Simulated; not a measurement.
Crystal: InHg.

```
CELL_PARAMETERS angstrom
0.00000 3.06885 3.06885
3.06885 0.00000 3.06885
3.06885 3.06885 0.00000
ATOMIC_POSITIONS crystal
In 0.00000 0.00000 0.00000
Hg 0.50000 0.50000 0.50000
```

The cell was built by a generator and needn't be a form met in nature.

```yaml
Program: an electronic-structure code
Task: relaxation of cell and atoms
Functional: revPBE
Dispersion: D4
Potentials_or_basis: built-in PAW
Cutoff: "420 eV (not typed: the program's choice for these potentials)"
k_mesh: 8 × 8 × 8
Occupations: fermi-dirac, width 0.05 eV
Spin: no spin polarisation
```

At the start: volume 28.90 Å³/atom.

How do energy, volume and symmetry change on relaxing?

It ends after 5 steps and the volume is 27.27 Å³/atom (-5.6 %); space group Fm-3m (No. 225, to 0.05 Å).

The path:
```csv
step,energy change (eV),largest force (eV/Å),volume (Å³)
1,0.0000,0.0000,57.80
2,-0.0160,0.0000,55.39
3,-0.0175,0.0000,54.37
4,-0.0175,0.0000,54.55
5,-0.0166,0.0000,54.55
```

Final structure:
```
CELL_PARAMETERS angstrom
0.00000 3.01008 3.01008
3.01008 0.00000 3.01008
3.01008 3.01008 0.00000
ATOMIC_POSITIONS crystal
In 0.00000 0.00000 0.00000
Hg 0.50000 0.50000 0.50000
```

Caveat: the plane-wave basis is chosen anew once the cell has moved, so the energies of steps on either side of that aren't comparable; pairwise dispersion overbinds metals, which lowers pressure and volume; the PAW data sets come from PBE, with cores solved anew for the run's functional, which leaves a small shift of forces and pressure.

The revPBE+D4 cell relaxation behind this (2 atoms in its input) took 9.5 s on 2 threads of Arm Neoverse N1, with a peak memory of 0.35 GiB. The command was `dft run input.yaml --threads 2 --pin off --max-ram 5632MiB --backend cpu --events-out ev --progress --plain --runs-dir out`. The host was shared, and the program was a development build.
